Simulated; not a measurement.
Theory: DFT PBE, scalar-relativistic, plane waves, PAW. Cutoff 420 eV, Γ-centred meshes of about 0.25 Å⁻¹ or finer for metals and 0.3 Å⁻¹ for insulators (2π included), Gaussian smearing. No spin polarisation.

Temperature and zero-point effects are left out.

Compare these two cells of In₆As, each relaxed at this level.

A.

```
CELL_PARAMETERS angstrom
0.00000 4.62111 4.62111
4.62111 0.00000 4.62111
4.62111 4.62111 0.00000
ATOMIC_POSITIONS crystal
In 0.50000 0.50000 0.00000
In 0.50000 0.00000 0.50000
In 0.00000 0.00000 0.50000
In 0.00000 0.50000 0.00000
In 0.00000 0.50000 0.50000
In 0.50000 0.00000 0.00000
As 0.00000 0.00000 0.00000
```

B.

```
CELL_PARAMETERS angstrom
6.17666 0.00000 0.00000
-3.08833 5.34914 0.00000
0.00000 0.00000 5.81011
ATOMIC_POSITIONS crystal
In 0.33333 0.66667 0.00000
In 0.66667 0.33333 0.00000
In 0.50000 0.00000 0.50000
In 0.00000 0.50000 0.50000
In 0.50000 0.50000 0.50000
In 0.00000 0.00000 0.00000
As 0.00000 0.00000 0.50000
```

**Question.** Which is lower in energy, and by how much?

**Answer.** They are level within the accuracy (3 meV/atom apart, with B the lower in these runs). A has space group Fm-3m (No. 225), 28.2 Å³/atom and no gap on its mesh; B has space group P6/mmm (No. 191), 27.4 Å³/atom and no gap. Counting In atoms around As (those within 1.25 times the shortest such distance or 1.15 times the sum of covalent radii; the shortest distance is added where it is long for a bond), A has As 12 from 3.3 Å and B has As 8. Even the lower one lies +0.08 eV/atom against the reference forms of the elements (uncorrected), so neither is stable at this level. Both come from trial cells of a structure search, whose lowest cell (R-3, 27.3 Å³/atom) lies 67 meV/atom below the lower of the two.

For metals, differences of a few meV/atom aren't resolved. Cells relaxed within their symmetry can be saddle points. Some candidate types were left out of the draw beforehand, so a known form may be missing.

Timing: 3 of the runs behind this (PBE cell relaxation; inputs of 7 atoms) took 22 s to 4 min of wall time each, on one thread of Intel Xeon at 2.7 GHz. Launch command: `dft run input.yaml --threads 1 --pin off --max-ram 2560MiB --backend cpu --events-out ev --progress --plain --runs-dir out`. The hosts were shared, so the times are rough. The program was a development build.
